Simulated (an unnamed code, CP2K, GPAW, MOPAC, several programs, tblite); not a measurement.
NaTlS₂ (ordering on zincblende) from semi-empirical methods to plane-wave DFT

An ordered 4-atom cell of NaTlS₂ on the zincblende lattice (R3m), relaxed with r2SCAN in the unnamed code, was computed with several methods. It is trigonal, R3m (No. 160); a = 4.219 Å, c = 22.110 Å in the conventional setting, 28.41 Å³ an atom. Around Na lie 4 S at 2.63–2.85 Å; around Tl lie 4 S at 2.39–2.69 Å; around S lie 1 Tl at 2.39 Å and 3 Na at 2.63 Å; around S lie 3 Tl at 2.69 Å and 1 Na at 2.85 Å. Spin-unpolarised throughout. Whether this structure exists isn't addressed.

```cif
data_structure
_symmetry_space_group_name_H-M 'R3m:H'
_symmetry_Int_Tables_number 160
_cell_length_a 4.2192
_cell_length_b 4.2192
_cell_length_c 22.1095
_cell_angle_alpha 90.000
_cell_angle_beta 90.000
_cell_angle_gamma 120.000
_cell_volume 340.86
loop_
_atom_site_label
_atom_site_type_symbol
_atom_site_symmetry_multiplicity
_atom_site_Wyckoff_symbol
_atom_site_fract_x
_atom_site_fract_y
_atom_site_fract_z
_atom_site_occupancy
Na1 Na 3 a 0.00000 0.00000 0.00340 1
Tl1 Tl 3 a 0.33333 0.66667 0.15664 1
S1 S 3 a 0.33333 0.66667 0.04858 1
S2 S 3 a 0.66667 0.33333 0.20805 1
```

Gaps and times are for a single point on this cell; volume and bulk modulus come from each method's own relaxation or energy curve at fixed shape, which is too stiff where a cell has free coordinates or axes. Times are rough, from shared hosts (Arm Neoverse V1), and each method has its own mesh and cell size. A double dagger marks a value from a curve with shape and coordinates held. PM7 (MOPAC), GFN1-xTB (tblite), GFN2-xTB (tblite) treat a cluster of cells at its zone centre, which samples few k points: where these miss a band edge, the gap comes out too large for that reason alone. Gaps from k meshes are read at a limited set of points (mesh, symmetry points, PBE's band edges), so each method's own least gap may be somewhat smaller. xTB and the PM methods were fitted mostly to molecules, and can miss a solid's gap by electronvolts. Minimal bases can be far off for gaps. d marks a direct gap, i an indirect one (no mark: not told apart), a dash a value that wasn't computed or didn't pass its checks.

```
                              method              kind      gap (eV)  own volume (Å³/atom)  bulk modulus (GPa)  atoms computed  processor time
light PBE (260 eV and a coarse mesh)  light plane-wave             0                     –                   –               4           2.9 s
                   GFN1-xTB (tblite)     tight binding             0                28.68‡                 37‡             108               –
                   GFN2-xTB (tblite)     tight binding             0                     –                   –             108               –
                                 PBE         semilocal  overlap 0.01                 29.52                 34‡               4            21 s
              PBE/single zeta (GPAW)       small basis  overlap 0.01                     –                   –               4               –
                              r2SCAN         semilocal             0                 28.41                 39‡               4            54 s
                      PBE/SZV (CP2K)       small basis  overlap 0.01                     –                   –               4               –
                     PBE/DZVP (CP2K)       small basis  overlap 0.01                     –                   –               4               –
                         PM7 (MOPAC)    semi-empirical          4.14                     –                   –             108               –
```

Volumes against r2SCAN's: PBE +3.9 %.

With PBE and r2SCAN the bands overlap or touch, or nearly. Semilocal functionals can close a real gap, so this doesn't show a metal; small gaps of other methods may in turn close between the points read or with spin-orbit coupling, and the solid may be a semimetal.

Spin-orbit coupling is left out; in compounds of Pb, Bi, Tl or Hg it can lower a gap by up to about 1 eV, split its edges or invert the bands.
